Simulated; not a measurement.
O started in the widest void in bixbyite In2O3, 81 atoms, charge −1 (first site at 0.612, 0.613, 0.620 in fractions of the cell)

All numbers come from an electronic-structure code (PAW, plane waves, no spin–orbit coupling) at the single k point (¼, ¼, ¼) without its symmetry partners. The atoms were relaxed with PBEsol in a fixed cell; other functionals are single points on those atoms unless said otherwise. The valence top and gap of the host come from its small cell on a dense mesh, with the band extrema sought between the mesh points, lined up by the mean potential, PBEsol gap 1.04 eV, HSE06 gap 2.59 eV. The charge correction uses an assumed dielectric constant of 9.

Relaxed structure:

```cif
data_structure
_symmetry_space_group_name_H-M 'P 1'
_symmetry_Int_Tables_number 1
_cell_length_a 10.1614
_cell_length_b 10.1614
_cell_length_c 10.1614
_cell_angle_alpha 90.000
_cell_angle_beta 90.000
_cell_angle_gamma 90.000
_cell_volume 1049.22
loop_
_atom_site_label
_atom_site_type_symbol
_atom_site_fract_x
_atom_site_fract_y
_atom_site_fract_z
_atom_site_occupancy
In1 In 0.25154 0.25182 0.25122 1
In2 In 0.46689 0.99890 0.25260 1
In3 In 0.03042 0.00040 0.74807 1
In4 In 0.25207 0.46699 0.99914 1
In5 In 0.74815 0.03079 0.99960 1
In6 In 0.99925 0.25250 0.46659 1
In7 In 0.00024 0.74857 0.03054 1
In8 In 0.03428 0.50103 0.25004 1
In9 In 0.25057 0.03385 0.49992 1
In10 In 0.50026 0.25052 0.03349 1
In11 In 0.53656 0.50135 0.24773 1
In12 In 0.75177 0.53306 0.00148 1
In13 In 0.24960 0.96810 0.00131 1
In14 In 0.49978 0.24938 0.53554 1
In15 In 0.53345 0.99945 0.75096 1
In16 In 0.96793 0.00161 0.24944 1
In17 In 0.74994 0.25036 0.25197 1
In18 In 0.74621 0.47145 0.50214 1
In19 In 0.24782 0.53685 0.50097 1
In20 In 0.00155 0.75243 0.53301 1
In21 In 0.00145 0.24985 0.96793 1
In22 In 0.25222 0.75071 0.25099 1
In23 In 0.50623 0.73935 0.46953 1
In24 In 0.25102 0.25182 0.75029 1
In25 In 0.46572 0.50786 0.74462 1
In26 In 0.73778 0.73338 0.73772 1
In27 In 0.24482 0.75375 0.75257 1
In28 In 0.75214 0.75450 0.24460 1
In29 In 0.75413 0.24513 0.75275 1
In30 In 0.96726 0.49954 0.74992 1
In31 In 0.75083 0.96573 0.49967 1
In32 In 0.49977 0.75075 0.96704 1
O1 O 0.39053 0.15537 0.38303 1
O2 O 0.61016 0.34664 0.38533 1
O3 O 0.10972 0.15700 0.61808 1
O4 O 0.38356 0.39070 0.15467 1
O5 O 0.38460 0.60869 0.34541 1
O6 O 0.61805 0.10940 0.15591 1
O7 O 0.15488 0.38372 0.39049 1
O8 O 0.34563 0.38521 0.60952 1
O9 O 0.15663 0.61861 0.10955 1
O10 O 0.11154 0.34626 0.11876 1
O11 O 0.11879 0.11185 0.34573 1
O12 O 0.34600 0.11898 0.11148 1
O13 O 0.61013 0.65751 0.11735 1
O14 O 0.38994 0.84694 0.11847 1
O15 O 0.84827 0.88312 0.10692 1
O16 O 0.65569 0.38077 0.11093 1
O17 O 0.88275 0.10780 0.84817 1
O18 O 0.65537 0.11626 0.61085 1
O19 O 0.84625 0.11879 0.39058 1
O20 O 0.38138 0.11043 0.65515 1
O21 O 0.88730 0.34539 0.61835 1
O22 O 0.88961 0.15427 0.11826 1
O23 O 0.88259 0.39079 0.34539 1
O24 O 0.88555 0.61079 0.15115 1
O25 O 0.10731 0.84874 0.88252 1
O26 O 0.11764 0.61032 0.65738 1
O27 O 0.11856 0.38985 0.84657 1
O28 O 0.11067 0.65610 0.38067 1
O29 O 0.61899 0.88921 0.34639 1
O30 O 0.11835 0.88993 0.15401 1
O31 O 0.34713 0.88197 0.39079 1
O32 O 0.15053 0.88645 0.60993 1
O33 O 0.34390 0.62033 0.88868 1
O34 O 0.39029 0.34706 0.88226 1
O35 O 0.61021 0.15148 0.88459 1
O36 O 0.15410 0.11845 0.88962 1
O37 O 0.88763 0.65342 0.87850 1
O38 O 0.87796 0.88736 0.65444 1
O39 O 0.65432 0.87847 0.88624 1
O40 O 0.60648 0.85186 0.61580 1
O41 O 0.36943 0.66872 0.61376 1
O42 O 0.89271 0.84846 0.37964 1
O43 O 0.61506 0.60448 0.86034 1
O44 O 0.61446 0.37119 0.66810 1
O45 O 0.38016 0.89266 0.84779 1
O46 O 0.86036 0.61660 0.60392 1
O47 O 0.66576 0.61782 0.37069 1
O48 O 0.84803 0.38007 0.89204 1
O49 O 0.60514 0.58946 0.60784 1
```

Chemical potentials μ are those of reference phases of the elements at zero temperature by the same functional (the usual solids, diamond for C, grey Sn, and the molecules H2, N2, O2, F2, Cl2, Br2 and S8).

```csv
functional,E(defect) − E(host) − Σ nμ + q·E_VBM (eV),monopole (eV),alignment (eV),formation energy at E_F = VBM (eV),moment (μB),"wall time, shared host"
PBEsol,3.42,0.22,-0.06,3.58,1.0,25 s on NVIDIA GB300 (relaxation)
```

Problem. Estimate the formation energy and moment that HSE06 gives on these atoms.

Solution. 4.94 eV at E_F = VBM (4.78 eV before the monopole term 0.22 eV and the alignment -0.06 eV), moment 1.0 μB.

Problem. How does the monopole term follow by hand for this cubic cell?

Solution. q²·α·e²/(4πε₀)/(2εL) with the Madelung constant α = 2.837 and e²/4πε₀ = 14.40 eV·Å: 1 × 2.837 × 14.40 / (2 × 9 × 10.161) = 0.22 eV.

HSE06 one-electron levels near the gap (the ten most localised at most), from the host's valence top, not corrected for the charge's images:

```csv
level (eV),spin,filling,atoms sharing it,element of the atom with most weight
-0.12,up,1.00,37.7,spread
-0.12,down,1.00,39.0,spread
-0.09,up,1.00,29.2,spread
-0.01,down,1.00,38.4,spread
0.02,down,1.00,25.9,spread
0.19,up,1.00,12.2,O
0.29,up,1.00,9.9,O
0.34,down,1.00,8.7,O
0.46,down,1.00,7.6,O
2.63,down,0.00,3.1,O
```

All elements are taken at their own reference at once; growth conditions shift these energies, within the limits that competing phases set.

One k point and a cell of this size can leave errors of several tenths of an eV in such numbers.
